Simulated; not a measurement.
# ZnSe: a single-point run

Aim: a sound single-point run of ZnSe. The structure is shown as the input types it. The cell is built on a prototype (CsCl type) and needn't be the phase found in nature.

Computed with an electronic-structure code (density functional or hybrid calculation with the settings of its input, plane waves (as first typed), unless a step's input says otherwise).

3 further runs of the same task are left out: 2 for a known fault of the program, 1 that didn't finish.

## Step 1: The starting structure

It takes space group Pm-3m (No. 221, cubic). Conventional cell: a = 3.325 Å, b = 3.325 Å, c = 3.325 Å, α = 90.00°, β = 90.00°, γ = 90.00°. Zn (site symmetry m-3m) has 8 Se at 2.88 Å as nearest neighbours. Around Se (site symmetry m-3m) lie 8 Zn at 2.88 Å.

Coordinates:

```
CELL_PARAMETERS angstrom
3.32515 0.00000 0.00000
0.00000 3.32515 0.00000
0.00000 0.00000 3.32515
ATOMIC_POSITIONS crystal
Zn 0.00000 0.00000 0.00000
Se 0.50000 0.50000 0.50000
```

## Step 2: The calculation

input.yaml reads:

```yaml
crystal:
  lattice:
    - [3.3251530431, 0.0, 0.0]
    - [0.0, 3.3251530431, 0.0]
    - [0.0, 0.0, 3.3251530431]
  atoms:
    - { symbol: Zn, position: [0.0, 0.0, 0.0] }
    - { symbol: Se, position: [0.5, 0.5, 0.5] }
kpoints:
  mp_grid: { grid: [6, 6, 6] }
hamiltonian:
  xc: pbesol
scf:
  occupations: { method: cold, width: 1.5 }
  n_extra_bands: 4
output:
  forces: true
  stress: true
  eigenvalues: true
```

Started as:

```sh
dft run input.yaml --threads 4 --pin off --max-ram 3686MiB --backend cpu --events-out ev --progress --plain --runs-dir out
```

The program printed (excerpt; [...] marks lines left out):

```text
Warning: RAYON_NUM_THREADS=4 ignored (pool sized by the plan → 4); use --threads N
scf.n_extra_bands = 4 over 14 filled bands (N_el = 28.0): the run solves 18 bands
[...]
Pseudopotentials: kind: paw
Pseudopotential: Zn, paw, valence charge 12, recommended cutoff 420 eV (normal), Zn.paw
Pseudopotential: Se, paw, valence charge 16, recommended cutoff 420 eV (normal), Se.paw
Functional definition: PBEsol
[...]
Crystal: 2 atoms, lattice volume = 36.765 Å³
Basis set: ecut = 420 eV, 739 PW (Γ), exchange–correlation on 48×48×48 points (8 copies of the dense FFT grid, shifted against one another)
Bands: 18, of which v1, the nominal top of the filled ones, is band 14 counted from 1 (13 counted from 0)
Symmetry: 48 space group operations
Space group: Pm-3m (ITA 221), of the structure as read, at distance tolerance 3.3e-5 Å
k-points: 20 of 216
[...]
SCF iter   1: F=—  HF=-8704.903165 eV  |F-HF|=—  |Δ(HF+E_count)|=         —  Δρ=4.50e-3  dr2=9.95e-3  ethr=1.77e-3  ⟨swp⟩=4.7  Hψ=1558  notcnv=0
[...]
SCF iter   6: F=-8704.899869 eV  HF=-8704.899869 eV  |F-HF|=2.15e-8  |Δ(HF+E_count)|=   4.85e-7  S|Δr|=    0.00e0  Δρ=8.38e-6  dr2=3.25e-8  ethr=3.57e-10  ⟨swp⟩=3.2  Hψ=1554  notcnv=0
[...]
SCF converged after 6 iterations
Stability not checked: this state was not tested for a lower state beside it, because cold or Methfessel-Paxton smearing, or corrected tetrahedra, fill the levels in a way that the test cannot read (fill_not_monotonic; see scf.lower_state_search)
Free energy (F): -8704.899869 eV
[...]
E sigma→0 (E₀):  -8704.892998 eV
Entropy (-TS):   -0.020611 eV (-10.306 meV/atom)
Fermi energy:    10.448778 eV
[...]
--- Forces (eV/Å), atoms counted from 1 ---
  atom   1  Zn    -0.00000000     0.00000000    -0.00000000
  atom   2  Se    -0.00000000    -0.00000000    -0.00000000
[...]
--- Stress (GPa, compression-positive) ---
       -2.593520      -0.000000       0.000000
        0.000000      -2.593520       0.000000
        0.000000       0.000000      -2.593520
  P = ⅓ Tr σ = -2.5935 GPa (-25.935 kbar)
--- Band table (eV; the first three rows and the last of 20) ---
  k-point 0: bands = ["-37.5383", "-37.5383", "-37.5356", "-37.5356", "-37.5356", "-4.2978", "3.2991", "3.2991", "3.6041", "3.6041", "3.6041", "9.1135", "9.1478", "9.1478", "9.1478", "16.1067", "16.1067", "21.5354"]
[...]
```

It took 0.95 s on 4 threads of Arm Neoverse N1, shared host; peak memory 0.31 GiB.

## Step 3: Can this be trusted?

The run converged and reported no error. Convergence says nothing about whether the input makes sense.

In the input, scf.occupations.method is cold; scf.occupations.width is 1.5. The width is far wider than usual, so occupations near the Fermi level are blurred and the entropy term grows.

To check: set scf.occupations.method to fermi_dirac and scf.occupations.width to 0.02.

## Step 4: A check with that setting changed

input.yaml: that of step 2 with these lines changed.

```diff
@@ -13,3 +13,3 @@
 scf:
-  occupations: { method: cold, width: 1.5 }
+  occupations: { method: fermi_dirac, width: 0.02 }
   n_extra_bands: 4
```

Started as:

```sh
dft run input.yaml --threads 4 --pin off --max-ram 3686MiB --backend cpu --events-out ev --progress --plain --runs-dir out
```

Excerpt of the output:

```text
[...]
Basis set: ecut = 420 eV, 739 PW (Γ), exchange–correlation on 48×48×48 points (8 copies of the dense FFT grid, shifted against one another)
[...]
k-points: 20 of 216
[...]
SCF iter   1: F=—  HF=-8704.903659 eV  |F-HF|=—  |Δ(HF+E_count)|=         —  Δρ=3.98e-3  dr2=6.85e-3  ethr=1.77e-3  ⟨swp⟩=5.8  Hψ=1672  notcnv=0
preconditioner: auto → none  [insulator: Δε(μ)=0.086 eV  Ē_g=11.461 eV  σ=0.020 eV  W_gap=0.66  n_scr=6 (ndim 8)  ℏωp=26.0 eV  f_vac=0.000  D(μ)=2.52/eV (n_scr^D=26)  ε∞_Penn≈6.1]
SCF iter   2: F=—  HF=-8704.901863 eV  |F-HF|=—  |Δ(HF+E_count)|=   1.80e-3  Δρ=1.62e-3  dr2=1.76e-3  ethr=2.45e-5  ⟨swp⟩=2.8  Hψ=836  notcnv=0
[...]
SCF iter   5: F=—  HF=-8704.901326 eV  |F-HF|=—  |Δ(HF+E_count)|=   8.12e-6  Δρ=8.14e-5  dr2=9.37e-7  ethr=3.69e-8  ⟨swp⟩=2.0  Hψ=518  notcnv=0
SCF iter   6: F=-8704.901326 eV  HF=-8704.901326 eV  |F-HF|=1.16e-8  |Δ(HF+E_count)|=   1.82e-7  Δρ=4.25e-6  dr2=1.00e-8  ethr=3.57e-10  ⟨swp⟩=3.1  Hψ=1448  notcnv=0
[...]
SCF converged after 6 iterations
Free energy (F): -8704.901326 eV
[...]
E sigma→0 (E₀):  -8704.899971 eV
[...]
Fermi energy:    10.347593 eV
[...]
  P = ⅓ Tr σ = -3.0904 GPa (-30.904 kbar)
[...]
```

Run time: 0.79 s. Hardware: 4 threads of Arm Neoverse N1, shared host; peak memory 0.3 GiB.

| run | ending | energy change | pressure (GPa) | gap (eV) | force (eV/Å) | cycles | time |
| --- | --- | --- | --- | --- | --- | --- | --- |
| first try | converged | +3.5 meV/atom (σ→0) | -2.6 | 0.00 | 0.00 | 6 | 0.95 s |
| second try | converged | 0 | -3.1 | 0.00 | 0.00 | 6 | 0.79 s |

## Step 5: What came out

| quantity | value |
| --- | --- |
| first try | converged, 6 SCF cycles |
| fault in the input | smearing far too wide |
| second try | converged, 6 SCF cycles |
| energy (zero set by the potentials) | -8704.9013 eV |
| pressure | -3.09 GPa |
| gap on the mesh | none (metal on this mesh) |
| largest force | 0.000 eV/Å |

Both runs converge, but the first lies +3.5 meV/atom from the second (σ→0 energies, a poor extrapolation at such a width); on mending, the pressure goes from -2.6 to -3.1 GPa. The second, on usual settings, is the one to trust of the two, though its own convergence isn't tested here.
